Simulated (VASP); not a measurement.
Ti2Sn:

```
CELL_PARAMETERS angstrom
4.65000 0.00000 0.00000
-2.32500 4.02702 0.00000
0.00000 0.00000 2.88000
ATOMIC_POSITIONS crystal
Ti 0.33333 0.66667 0.50000
Ti 0.66667 0.33333 0.50000
Sn 0.00000 0.00000 0.00000
```

The cell was built by a generator and needn't be a form met in nature.

* Program: VASP 6.6.1
* Task: relaxation of cell and atoms
* Functional: PBE
* Potentials or basis: VASP PAW PBE potentials, release 64 (Ti_sv, Sn_d)
* Cutoff: 520 eV
* k mesh: 5 × 5 × 7
* Occupations: gaussian, width 0.15 eV
* Spin: no spin polarisation

At the start: pressure 2.3 GPa; volume 17.98 Å³/atom.

**Question.** Where does the relaxation end?

**Answer.** Over 3 steps the energy falls by 2.6 meV/atom and the volume is 18.33 Å³/atom (+1.9 %); space group P6/mmm (No. 191, to 0.05 Å).

Step by step:
```
step  energy change (eV)  largest force (eV/Å)  pressure (GPa)  volume (Å³)
   1              0.0000                0.0000            2.26        53.93
   2             -0.0023                0.0000           -1.64        55.93
   3             -0.0077                0.0000            0.03        54.98
```

Final structure:
```yaml
crystal:
  lattice:
    - [4.67515, 0.00000, 0.00000]
    - [-2.33758, 4.04880, 0.00000]
    - [0.00000, 0.00000, 2.90464]
  atoms:
    - { symbol: Ti, position: [0.33333, 0.66667, 0.50000] }
    - { symbol: Ti, position: [0.66667, 0.33333, 0.50000] }
    - { symbol: Sn, position: [0.00000, 0.00000, 0.00000] }
```

Cost: the PBE cell relaxation behind this (3 atoms in its input) took 21 s of wall time on 2 MPI ranks of Intel Xeon Platinum 8488C (Sapphire Rapids). Launch command: `mpirun -np 2 vasp_std > vasp.out`. The host was shared with other jobs, which can slow a run.
